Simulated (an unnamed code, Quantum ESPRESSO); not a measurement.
# honeycomb SnTe, layer by layer, part 7 of 8

What does each added layer of honeycomb SnTe bring in screening, and what does it do to the gap?

Quantum ESPRESSO 7.5; plane-wave DFT, PBE, GBRV ultrasoft pseudopotentials; geometry by the unnamed code with PAW datasets.

So far. Step 13 (Potential by pp.x, 2 layers): The slope in the vacuum is 0.100 eV/Å for an applied 0.10 V/Å, as it should be. Step 14 (Band structure, 2 layers: no field): Along this path the valence top lies between K and Γ and the conduction bottom between Γ and M.

### Step 19. Ground state, 3 layers: field 0.1 V/Å

Input file n3.f1.in:

```
&control
  prefix = 'n3.f1'
  outdir = './out'
  pseudo_dir = './pseudo'
  calculation = 'scf'
  tprnfor = .true.
  tefield = .true.
  dipfield = .true.
/
&system
  ibrav = 0
  nat = 6
  ntyp = 2
  ecutwfc = 40
  ecutrho = 200
  occupations = 'smearing'
  smearing = 'fd'
  degauss = 0.004
  edir = 3
  emaxpos = 0.97
  eopreg = 0.04
  eamp = 0.00194469
  nbnd = 34
/
&electrons
  conv_thr = 1e-09
  mixing_beta = 0.4
  electron_maxstep = 120
  mixing_mode = 'plain'
  startingpot = 'file'
/
ATOMIC_SPECIES
  Te  127.6000  te_pbe_v1.uspp.F.UPF
  Sn  118.7100  sn_pbe_v1.4.uspp.F.UPF
CELL_PARAMETERS angstrom
  4.12768917831291 0.00000000000000 0.00000000000000
  -2.06384458915645 3.57468368734509 -0.00000000000000
  0.00000000000000 0.00000000000000 28.67000000000000
ATOMIC_POSITIONS crystal
  Te  0.666666666667 0.333333333333 0.271212635657
  Sn  0.333333333333 0.666666666667 0.330667783508
  Te  0.333333333333 0.666666666667 0.470125736489
  Sn  0.666666666667 0.333333333333 0.529728042439
  Te  0.666666666667 0.333333333333 0.669330164628
  Sn  0.333333333333 0.666666666667 0.728935637279
K_POINTS automatic
  6 6 1 0 0 0
```

Command:

```console
> cp -r out/n3.f0.save out/n3.f1.save
> OMP_NUM_THREADS=1 mpirun -n 4 pw.x -nk 2 -in n3.f1.in > n3.f1.out
```

The program printed:

```text
[banner, memory and clock lines left out]
Program PWSCF v.7.5 starts
[...]
number of electrons       =        60.00
     number of Kohn-Sham states=           34
     kinetic-energy cutoff     =      40.0000  Ry
     charge density cutoff     =     200.0000  Ry
[...]
number of k points=    20  Fermi-Dirac smearing, width (Ry)=  0.0040
[...]
Dense  grid:   136665 G-vectors     FFT dimensions: (  36,  36, 243)
[...]
The initial density is read from file :
[...]
negative rho (up, down):  4.809E-05 0.000E+00
[...]
Starting wfcs are   39 randomized atomic wfcs
[...]
negative rho (up, down):  4.821E-05 0.000E+00
[...]
estimated scf accuracy    <       0.03309142 Ry
[...]
negative rho (up, down):  4.662E-05 0.000E+00
[...]
estimated scf accuracy    <      18.29971299 Ry
[...]
negative rho (up, down):  4.665E-05 0.000E+00
[...]
estimated scf accuracy    <       0.01267913 Ry
[...]
negative rho (up, down):  4.676E-05 0.000E+00
[...]
estimated scf accuracy    <       0.00709226 Ry
[...]
negative rho (up, down):  4.685E-05 0.000E+00
[...]
estimated scf accuracy    <       0.00684006 Ry
[...]
negative rho (up, down):  4.692E-05 0.000E+00
[...]
estimated scf accuracy    <       0.00602895 Ry
[...]
negative rho (up, down):  4.703E-05 0.000E+00
[...]
estimated scf accuracy    <       0.00517691 Ry
[...]
negative rho (up, down):  4.717E-05 0.000E+00
[...]
estimated scf accuracy    <       0.00455125 Ry
[...]
negative rho (up, down):  4.727E-05 0.000E+00
[...]
estimated scf accuracy    <       0.00401822 Ry
[...]
negative rho (up, down):  4.730E-05 0.000E+00
[...]
estimated scf accuracy    <       0.00356125 Ry
[...]
negative rho (up, down):  4.849E-05 0.000E+00
[...]
estimated scf accuracy    <       0.00321976 Ry
[...]
negative rho (up, down):  4.852E-05 0.000E+00
[...]
estimated scf accuracy    <       0.00007545 Ry
[...]
negative rho (up, down):  4.831E-05 0.000E+00
[...]
estimated scf accuracy    <       0.00007813 Ry
[...]
negative rho (up, down):  4.838E-05 0.000E+00
[...]
estimated scf accuracy    <       0.00005055 Ry
[...]
negative rho (up, down):  4.836E-05 0.000E+00
[...]
estimated scf accuracy    <       0.00000837 Ry
[...]
negative rho (up, down):  4.837E-05 0.000E+00
[...]
estimated scf accuracy    <       0.00000036 Ry
[...]
negative rho (up, down):  4.837E-05 0.000E+00
[...]
estimated scf accuracy    <       0.00000141 Ry
[...]
negative rho (up, down):  4.837E-05 0.000E+00
[...]
estimated scf accuracy    <       0.00000026 Ry
[...]
negative rho (up, down):  4.837E-05 0.000E+00
[...]
estimated scf accuracy    <       0.00000002 Ry
[...]
negative rho (up, down):  4.837E-05 0.000E+00
[...]
estimated scf accuracy    <       0.00000003 Ry
[...]
negative rho (up, down):  4.837E-05 0.000E+00
[...]
Computed dipole along edir(3) :
        Dipole                0.4431 Ry au,          1.1262 Debye
        Dipole field          0.0020 Ry au,
        E field amplitude [Ha a.u.]:  1.9447E-03
        Potential amp.       -0.0006 Ry
        Total length         52.0113 bohr
[...]
the Fermi energy is     1.2061 ev
!    total energy              =    -557.28227390 Ry
     estimated scf accuracy    <          6.7E-10 Ry
     smearing contrib. (-TS)   =      -0.00002579 Ry
     internal energy E=F+TS    =    -557.28224810 Ry
[...]
one-electron contribution =   -1703.41591632 Ry
     hartree contribution      =     872.56038288 Ry
     xc contribution           =    -172.10102120 Ry
     ewald contribution        =     445.67516566 Ry
     electric field correction =      -0.00085912 Ry
     convergence has been achieved in  21 iterations
     negative rho (up, down):  4.837E-05 0.000E+00
[...]
Total force =     0.004298     Total SCF correction =     0.000109
[...]
```

Read from the output:

* free energy: -7582.2116 eV
* energy at zero smearing: -7582.2114 eV
* Fermi energy: 1.206 eV
* dipole along the normal: 0.2345 e·Å
* valence top, on the run's zero: 0.8339 eV
* conduction bottom, on the run's zero: 1.575 eV
* gap by band count: 0.7414 eV

### Step 20. Electrostatic potential, 3 layers

Input file n3.f1.pot.in:

```
&inputpp
  prefix = 'n3.f1'
  outdir = './out'
  filplot = 'n3.f1.pot.dat'
  plot_num = 11
/
```

Command:

```console
> OMP_NUM_THREADS=1 mpirun -n 4 pp.x -in n3.f1.pot.in > n3.f1.pot.out
```

Numbers from this step:

| Quantity | Value |
| --- | --- |
| slope of the potential above | 0.1003 eV/Å |
| upper vacuum line continued to the top atoms, over the valence top | 3.855 eV |
| slope of the potential below | 0.09988 eV/Å |
| lower vacuum line continued to the bottom atoms, over the valence top | 5.419 eV |

The slope in the vacuum is 0.100 eV/Å for an applied 0.10 V/Å, as it should be.

### Step 21. Band structure, 3 layers: no field

n3.f0.bands.in is the input of step 19 with these lines changed:

```diff
@@ -1,7 +1,6 @@
 &control
-  prefix = 'n3.f1'
+  prefix = 'n3.f0.bands'
   outdir = './out'
   pseudo_dir = './pseudo'
-  calculation = 'scf'
-  tprnfor = .true.
+  calculation = 'bands'
   tefield = .true.
@@ -21,3 +20,3 @@
   eopreg = 0.04
-  eamp = 0.00194469
+  eamp = 0.0
   nbnd = 34
@@ -25,7 +24,6 @@
 &electrons
-  conv_thr = 1e-09
+  conv_thr = 1e-07
   mixing_beta = 0.4
   electron_maxstep = 120
-  mixing_mode = 'plain'
-  startingpot = 'file'
+  mixing_mode = 'local-TF'
 /
@@ -45,3 +43,7 @@
   Sn  0.333333333333 0.666666666667 0.728935637279
-K_POINTS automatic
-  6 6 1 0 0 0
+K_POINTS crystal_b
+4
+  0.0000000000 0.0000000000 0.0000000000 12
+  0.5000000000 0.0000000000 0.0000000000 12
+  0.3333333333 0.3333333333 0.0000000000 12
+  0.0000000000 0.0000000000 0.0000000000 1
```

Command:

```console
> cp -r out/n3.f0.save out/n3.f0.bands.save
> cp out/n3.f0.xml out/n3.f0.bands.xml
> OMP_NUM_THREADS=1 mpirun -n 4 pw.x -nk 4 -in n3.f0.bands.in > n3.f0.bands.out
```

The program printed:

```text
[banner, memory and clock lines left out]
Program PWSCF v.7.5 starts

          URL

     Presently no symmetry can be used with electric field

     Atomic positions and unit cell read from directory:
     ./out/n3.f0.bands.save/

     G-vector sticks info

     bravais-lattice index     =            0
     lattice parameter (alat)  =       7.8002  a.u.
     unit-cell volume          =    2854.7554 (a.u.)^3
     number of atoms/cell      =            6
     number of atomic types    =            2
     number of electrons       =        60.00
     number of Kohn-Sham states=           34
     kinetic-energy cutoff     =      40.0000  Ry
     charge density cutoff     =     200.0000  Ry
     Exchange-correlation=  SLA  PW   PBX  PBC
                           (   1   4   3   4   0   0   0)

     celldm(1)=   7.800202  celldm(2)=   0.000000  celldm(3)=   0.000000
     celldm(4)=   0.000000  celldm(5)=   0.000000  celldm(6)=   0.000000

     crystal axes: (cart. coord. in units of alat)
               a(1) = (   1.000000   0.000000   0.000000 )
               a(2) = (  -0.500000   0.866025  -0.000000 )
               a(3) = (   0.000000   0.000000   6.945775 )

     reciprocal axes: (cart. coord. in units 2 pi/alat)
               b(1) = (  1.000000  0.577350 -0.000000 )
               b(2) = (  0.000000  1.154701  0.000000 )
               b(3) = ( -0.000000  0.000000  0.143972 )

     PseudoPot. # 1 for Te read from file:
     ./pseudo/te_pbe_v1.uspp.F.UPF
     Pseudo is Ultrasoft + core correction, Zval =  6.0
     Generated by new atomic code, or converted to UPF format
     Using radial grid of  891 points,  5 beta functions with:
                l(1) =   0
                l(2) =   0
                l(3) =   1
                l(4) =   1
                l(5) =   2
     Q(r) pseudized with  6 coefficients,  rinner =    1.800   1.800   1.800
                                                       1.800   1.800

     PseudoPot. # 2 for Sn read from file:
     ./pseudo/sn_pbe_v1.4.uspp.F.UPF
     Pseudo is Ultrasoft + core correction, Zval = 14.0
     Generated by new atomic code, or converted to UPF format
     Using radial grid of  891 points,  6 beta functions with:
                l(1) =   0
                l(2) =   0
                l(3) =   1
                l(4) =   1
                l(5) =   2
                l(6) =   2
     Q(r) pseudized with  8 coefficients,  rinner =    1.350   1.350   1.350
                                                       1.350   1.350

     atomic species   valence    mass     pseudopotential
     Te                6.00   127.60000     Te( 1.00)
     Sn               14.00   118.71000     Sn( 1.00)

     No symmetry found

   Cartesian axes

     site n.     atom                  positions (alat units)
         1        Te     tau(   1) = (   0.5000000   0.2886751   1.8837819  )
         2        Sn     tau(   2) = (  -0.0000000   0.5773503   2.2967440  )
         3        Te     tau(   3) = (  -0.0000000   0.5773503   3.2653876  )
         4        Sn     tau(   4) = (   0.5000000   0.2886751   3.6793718  )
         5        Te     tau(   5) = (   0.5000000   0.2886751   4.6490167  )
         6        Sn     tau(   6) = (  -0.0000000   0.5773503   5.0630229  )

     number of k points=    37  Fermi-Dirac smearing, width (Ry)=  0.0040
                       cart. coord. in units 2pi/alat
        k(    1) = (   0.0000000   0.0000000   0.0000000), wk =   0.0540541
        k(    2) = (   0.0416667   0.0240563   0.0000000), wk =   0.0540541
        k(    3) = (   0.0833333   0.0481125   0.0000000), wk =   0.0540541
        k(    4) = (   0.1250000   0.0721688   0.0000000), wk =   0.0540541
        k(    5) = (   0.1666667   0.0962250   0.0000000), wk =   0.0540541
        k(    6) = (   0.2083333   0.1202813   0.0000000), wk =   0.0540541
        k(    7) = (   0.2500000   0.1443376   0.0000000), wk =   0.0540541
        k(    8) = (   0.2916667   0.1683938   0.0000000), wk =   0.0540541
        k(    9) = (   0.3333333   0.1924501   0.0000000), wk =   0.0540541
        k(   10) = (   0.3750000   0.2165064   0.0000000), wk =   0.0540541
        k(   11) = (   0.4166667   0.2405626   0.0000000), wk =   0.0540541
        k(   12) = (   0.4583333   0.2646189   0.0000000), wk =   0.0540541
        k(   13) = (   0.5000000   0.2886751   0.0000000), wk =   0.0540541
        k(   14) = (   0.4861111   0.3127314   0.0000000), wk =   0.0540541
        k(   15) = (   0.4722222   0.3367877   0.0000000), wk =   0.0540541
        k(   16) = (   0.4583333   0.3608439   0.0000000), wk =   0.0540541
        k(   17) = (   0.4444444   0.3849002   0.0000000), wk =   0.0540541
        k(   18) = (   0.4305556   0.4089564   0.0000000), wk =   0.0540541
        k(   19) = (   0.4166667   0.4330127   0.0000000), wk =   0.0540541
        k(   20) = (   0.4027778   0.4570690   0.0000000), wk =   0.0540541
        k(   21) = (   0.3888889   0.4811252   0.0000000), wk =   0.0540541
        k(   22) = (   0.3750000   0.5051815   0.0000000), wk =   0.0540541
        k(   23) = (   0.3611111   0.5292377   0.0000000), wk =   0.0540541
        k(   24) = (   0.3472222   0.5532940   0.0000000), wk =   0.0540541
        k(   25) = (   0.3333333   0.5773503   0.0000000), wk =   0.0540541
        k(   26) = (   0.3055556   0.5292377   0.0000000), wk =   0.0540541
        k(   27) = (   0.2777778   0.4811252   0.0000000), wk =   0.0540541
        k(   28) = (   0.2500000   0.4330127   0.0000000), wk =   0.0540541
        k(   29) = (   0.2222222   0.3849002   0.0000000), wk =   0.0540541
        k(   30) = (   0.1944444   0.3367877   0.0000000), wk =   0.0540541
        k(   31) = (   0.1666667   0.2886751   0.0000000), wk =   0.0540541
        k(   32) = (   0.1388889   0.2405626   0.0000000), wk =   0.0540541
        k(   33) = (   0.1111111   0.1924501   0.0000000), wk =   0.0540541
        k(   34) = (   0.0833333   0.1443376   0.0000000), wk =   0.0540541
        k(   35) = (   0.0555556   0.0962250   0.0000000), wk =   0.0540541
        k(   36) = (   0.0277778   0.0481125   0.0000000), wk =   0.0540541
        k(   37) = (   0.0000000   0.0000000   0.0000000), wk =   0.0540541

     Dense  grid:   136665 G-vectors     FFT dimensions: (  36,  36, 243)

     Smooth grid:    97635 G-vectors     FFT dimensions: (  32,  32, 225)

     The potential is recalculated from file :
     ./out/n3.f0.bands.save/charge-density

     negative rho (up, down):  4.809E-05 0.000E+00

     Adding external electric field

     Computed dipole along edir(3) :
        Dipole                0.2227 Ry au,          0.5661 Debye
        Dipole field          0.0010 Ry au,

[...]
-20.9111 -20.8875 -20.8628 -20.8538 -20.8258 -20.4455 -20.4218 -20.4009
   -20.3920 -20.3655 -19.9738 -19.9501 -19.9265 -19.9176 -19.8898 -10.2469
    -9.7760  -9.2823  -6.4925  -6.0379  -5.5616  -2.8605  -2.3769  -1.9057
    -1.8247  -1.4360  -1.2752  -0.9074  -0.7223  -0.1544   1.9784   2.4178
     2.9372   3.0875

          k = 0.4306 0.4090 0.0000 ( 12232 PWs)   bands (ev):

   -20.9102 -20.8883 -20.8624 -20.8543 -20.8258 -20.4446 -20.4226 -20.4006
   -20.3925 -20.3655 -19.9729 -19.9509 -19.9262 -19.9181 -19.8898 -10.2253
    -9.7544  -9.2605  -6.4861  -6.0317  -5.5559  -2.8735  -2.4029  -2.0295
    -1.8720  -1.5571  -1.2649  -1.0237  -0.7081  -0.1428   1.9783   2.4785
     2.9725   3.2544

          k = 0.4167 0.4330 0.0000 ( 12228 PWs)   bands (ev):

   -20.9091 -20.8892 -20.8620 -20.8548 -20.8257 -20.4435 -20.4234 -20.4001
   -20.3930 -20.3655 -19.9718 -19.9517 -19.9258 -19.9186 -19.8898 -10.2010
    -9.7301  -9.2360  -6.4803  -6.0262  -5.5509  -2.9079  -2.4490  -2.1284
    -1.9360  -1.6549  -1.2531  -1.1056  -0.6964  -0.1368   1.9390   2.4721
     2.9904   3.2049

          k = 0.4028 0.4571 0.0000 ( 12242 PWs)   bands (ev):

   -20.9080 -20.8901 -20.8616 -20.8554 -20.8257 -20.4424 -20.4243 -20.3997
   -20.3936 -20.3654 -19.9706 -19.9527 -19.9253 -19.9192 -19.8897 -10.1753
    -9.7043  -9.2100  -6.4762  -6.0223  -5.5477  -2.9677  -2.5113  -2.1950
    -2.0106  -1.7205  -1.2440  -1.1465  -0.6892  -0.1375   1.8702   2.4125
     2.9666   3.1556

          k = 0.3889 0.4811 0.0000 ( 12252 PWs)   bands (ev):

   -20.9068 -20.8910 -20.8611 -20.8560 -20.8256 -20.4413 -20.4252 -20.3992
   -20.3942 -20.3654 -19.9695 -19.9536 -19.9248 -19.9198 -19.8897 -10.1496
    -9.6786  -9.1841  -6.4744  -6.0207  -5.5468  -3.0446  -2.5841  -2.2262
    -2.0910  -1.7509  -1.2391  -1.1544  -0.6870  -0.1459   1.7861   2.3293
     2.9043   3.1403

          k = 0.3750 0.5052 0.0000 ( 12258 PWs)   bands (ev):

   -20.9058 -20.8919 -20.8606 -20.8566 -20.8256 -20.4403 -20.4261 -20.3986
   -20.3948 -20.3653 -19.9685 -19.9544 -19.9243 -19.9204 -19.8896 -10.1259
    -9.6549  -9.1602  -6.4751  -6.0216  -5.5484  -3.1223  -2.6580  -2.2271
    -2.1693  -1.7537  -1.2381  -1.1433  -0.6895  -0.1621   1.7027   2.2454
     2.8297   3.1561

          k = 0.3611 0.5292 0.0000 ( 12248 PWs)   bands (ev):

   -20.9050 -20.8925 -20.8601 -20.8572 -20.8255 -20.4395 -20.4267 -20.3981
   -20.3955 -20.3653 -19.9677 -19.9551 -19.9238 -19.9210 -19.8895 -10.1063
    -9.6353  -9.1403  -6.4778  -6.0245  -5.5518  -3.1867  -2.7203  -2.2340
    -2.2104  -1.7431  -1.2398  -1.1259  -0.6949  -0.1835   1.6338   2.1764
     2.7651   3.1925

          k = 0.3472 0.5533 0.0000 ( 12208 PWs)   bands (ev):

   -20.9044 -20.8930 -20.8597 -20.8577 -20.8255 -20.4390 -20.4271 -20.3976
   -20.3960 -20.3652 -19.9671 -19.9555 -19.9234 -19.9215 -19.8895 -10.0929
    -9.6219  -9.1268  -6.4812  -6.0280  -5.5557  -3.2285  -2.7613  -2.2756
    -2.1912  -1.7311  -1.2423  -1.1116  -0.7001  -0.2040   1.5890   2.1319
     2.7229   3.2353

          k = 0.3333 0.5774 0.0000 ( 12198 PWs)   bands (ev):

   -20.9042 -20.8931 -20.8595 -20.8579 -20.8254 -20.4388 -20.4272 -20.3974
   -20.3963 -20.3652 -19.9670 -19.9556 -19.9232 -19.9217 -19.8895 -10.0879
    -9.6169  -9.1218  -6.4830  -6.0297  -5.5576  -3.2429  -2.7756  -2.2900
    -2.1822  -1.7259  -1.2436  -1.1061  -0.7024  -0.2135   1.5735   2.1167
     2.7085   3.2587

          k = 0.3056 0.5292 0.0000 ( 12240 PWs)   bands (ev):

   -20.9048 -20.8927 -20.8600 -20.8573 -20.8255 -20.4393 -20.4269 -20.3980
   -20.3955 -20.3653 -19.9675 -19.9552 -19.9237 -19.9211 -19.8896 -10.1112
    -9.6402  -9.1454  -6.4700  -6.0167  -5.5438  -3.1848  -2.7179  -2.2325
    -2.2306  -1.7568  -1.2273  -1.1382  -0.6803  -0.1604   1.6344   2.1750
     2.7607   3.1507

          k = 0.2778 0.4811 0.0000 ( 12236 PWs)   bands (ev):

   -20.9060 -20.8920 -20.8606 -20.8563 -20.8259 -20.4404 -20.4262 -20.3986
   -20.3945 -20.3656 -19.9687 -19.9546 -19.9243 -19.9201 -19.8899 -10.1866
    -9.7157  -9.2215  -6.4180  -5.9645  -5.4892  -3.0181  -2.5528  -2.3629
    -2.0665  -1.8642  -1.2593  -1.1405  -0.5766  -0.0101   1.8019   2.3256
     2.8333   3.0251

          k = 0.2500 0.4330 0.0000 ( 12218 PWs)   bands (ev):

   -20.9071 -20.8917 -20.8607 -20.8553 -20.8265 -20.4415 -20.4259 -20.3989
   -20.3935 -20.3663 -19.9698 -19.9543 -19.9245 -19.9191 -19.8906 -10.3129
    -9.8421  -9.3489  -6.3198  -5.8657  -5.3860  -2.7614  -2.5195  -2.2927
    -2.0135  -1.8063  -1.4193  -1.0006  -0.4103   0.1893   2.0365   2.4616
     2.7832   3.1462

          k = 0.2222 0.3849 0.0000 ( 12190 PWs)   bands (ev):

   -20.9080 -20.8921 -20.8604 -20.8544 -20.8276 -20.4423 -20.4263 -20.3986
   -20.3926 -20.3673 -19.9706 -19.9547 -19.9242 -19.9182 -19.8916 -10.4781
   -10.0074  -9.5154  -6.1886  -5.7333  -5.2467  -2.6304  -2.4332  -2.1259
    -1.9668  -1.5520  -1.4763  -0.8586  -0.2344   0.3967   2.2318   2.4719
     2.9560   3.1599

          k = 0.1944 0.3368 0.0000 ( 12186 PWs)   bands (ev):

   -20.9084 -20.8933 -20.8595 -20.8535 -20.8290 -20.4426 -20.4275 -20.3978
   -20.3918 -20.3687 -19.9710 -19.9558 -19.9233 -19.9173 -19.8930 -10.6647
   -10.1942  -9.7034  -6.0543  -5.5956  -5.0992  -2.6471  -2.1523  -2.0571
    -1.6065  -1.5766  -1.1056  -0.7544  -0.0862   0.5833   2.2278   2.6254
     3.0804   3.2565

          k = 0.1667 0.2887 0.0000 ( 12172 PWs)   bands (ev):

   -20.9084 -20.8951 -20.8582 -20.8528 -20.8306 -20.4426 -20.4292 -20.3965
   -20.3911 -20.3704 -19.9710 -19.9576 -19.9220 -19.9166 -19.8947 -10.8555
   -10.3851  -9.8952  -5.9492  -5.4838  -4.9748  -2.5377  -2.0509  -1.6589
    -1.5070  -1.1935  -0.7228  -0.6901   0.0118   0.7295   2.2266   2.7250
     3.1785   3.4253

          k = 0.1389 0.2406 0.0000 ( 12156 PWs)   bands (ev):

   -20.9080 -20.8973 -20.8566 -20.8522 -20.8324 -20.4422 -20.4315 -20.3950
   -20.3905 -20.3722 -19.9706 -19.9599 -19.9204 -19.9160 -19.8965 -11.0360
   -10.5657 -10.0767  -5.8923  -5.4170  -4.8941  -2.2899  -1.8110  -1.2831
    -1.2588  -0.8119  -0.6968  -0.3075   0.0547   0.8247   2.2906   2.7919
     3.2722   3.5149

          k = 0.1111 0.1925 0.0000 ( 12150 PWs)   bands (ev):

   -20.9075 -20.8998 -20.8549 -20.8516 -20.8342 -20.4416 -20.4339 -20.3933
   -20.3900 -20.3739 -19.9701 -19.9623 -19.9187 -19.9155 -19.8982 -11.1954
   -10.7252 -10.2368  -5.8801  -5.3944  -4.8588  -1.9193  -1.4457  -0.9314
    -0.8968  -0.7474  -0.4183   0.0218   0.0903   0.8702   2.4070   2.8820
     3.3371   3.5243

          k = 0.0833 0.1443 0.0000 ( 12152 PWs)   bands (ev):

   -20.9069 -20.9022 -20.8533 -20.8512 -20.8357 -20.4410 -20.4362 -20.3917
   -20.3897 -20.3754 -19.9694 -19.9647 -19.9171 -19.9151 -19.8998 -11.3260
   -10.8559 -10.3680  -5.8956  -5.4014  -4.8557  -1.4727  -1.0012  -0.7982
    -0.5803  -0.4553  -0.1181   0.0275   0.3707   0.8778   2.5064   2.9602
     3.3880   3.5137

          k = 0.0556 0.0962 0.0000 ( 12169 PWs)   bands (ev):

   -20.9064 -20.9041 -20.8519 -20.8510 -20.8369 -20.4404 -20.4382 -20.3903
   -20.3894 -20.3766 -19.9689 -19.9667 -19.9158 -19.9148 -19.9010 -11.4226
   -10.9525 -10.4650  -5.9203  -5.4201  -4.8676  -1.1031  -0.7279  -0.5084
    -0.3641  -0.0122   0.0773   0.1078   0.5905   0.8631   2.4100   2.9834
     3.4215   3.4702

          k = 0.0278 0.0481 0.0000 ( 12179 PWs)   bands (ev):

   -20.9060 -20.9054 -20.8510 -20.8508 -20.8376 -20.4400 -20.4395 -20.3895
   -20.3892 -20.3774 -19.9685 -19.9679 -19.9149 -19.9146 -19.9017 -11.4819
   -11.0118 -10.5245  -5.9403  -5.4367  -4.8803  -1.0247  -0.3825  -0.2360
    -0.2241   0.1390   0.2339   0.5032   0.7207   0.8345   2.1335   2.8103
     3.3123   3.4918

          k = 0.0000 0.0000 0.0000 ( 12187 PWs)   bands (ev):

   -20.9059 -20.9059 -20.8507 -20.8507 -20.8379 -20.4399 -20.4399 -20.3892
   -20.3892 -20.3777 -19.9684 -19.9684 -19.9146 -19.9146 -19.9020 -11.5018
   -11.0317 -10.5445  -5.9478  -5.4432  -4.8854  -1.0218  -0.1932  -0.1932
    -0.1800   0.2762   0.2762   0.7572   0.7633   0.7633   1.9732   2.6726
     3.1828   3.5557

     XML data file, pseudopotentials, collected wavefunctions

```

Read from the output:

```
dipole along the normal              : 0.1179 e·Å
valence top, on the run's zero       : 0.8778 eV
conduction bottom, on the run's zero : 1.489 eV
gap by band count                    : 0.6109 eV
```

(Continued in part 8 of 8.)

[Logs are printed without paths, hosts, clocks, repeated set-up lines and the standing remarks that a program may print on its own settings, such as how far it seeks lower states.]

[Hosts, paths, dates, database ids (printed as entryN), source tags and the programs' standing remarks are cut or masked in the printed files.]

[Maps of the electrostatic potential energy from the unnamed code leave out the sawtooth potential of an applied field or a dipole correction, so their vacuum need not be flat; planar profiles and work functions include it.]
